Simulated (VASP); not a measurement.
A run of VASP 6.6.1 is set up as follows.

INCAR

```
SYSTEM = Pb
PREC = Accurate
ENCUT = 520
EDIFF = 1E-8
ISMEAR = -1
SIGMA = 0.08
LREAL = .FALSE.
LASPH = .TRUE.
NELM = 80
ALGO = Fast
ISIF = 2
LWAVE = .FALSE.
LCHARG = .FALSE.
GGA = PE
LEFG = .TRUE.
NBANDS = 13
```

The input KPOINTS:

```
Automatic mesh
0
G
  11 11 11
  0 0 0
```

Contents of POSCAR:

```
Pb
1.0
    3.2559438940      0.0000000000      0.0000000000
    0.0000000000      3.2559438940      0.0000000000
    0.0000000000      0.0000000000      3.2559438940
Pb
1
Direct
    0.0000000000      0.0000000000      0.0000000000
```

Potentials or basis: VASP PAW PBE potentials, release 64 (Pb_d).

The run is started by

```bash
$ cat potpaw_PBE.64/Pb_d/POTCAR > POTCAR
$ mpirun -np 1 vasp_std > vasp.out
```

Question: Predict the band gap on the k mesh.

Answer: None (metal or under the smearing width).

Question: What does it give for the pressure?

Answer: -0.1 GPa.

Electric field gradients, principal values (V/Å²):
```csv
atom,Vxx,Vyy,Vzz
1 Pb,0.000,0.000,0.000
```

The run has no spin-orbit coupling, so splittings on Pb are missing.

Cost: the VASP run behind this took 18 s of wall time on one MPI rank of AMD EPYC 7R13 (Zen 3). The host was shared with other jobs, which can slow a run.
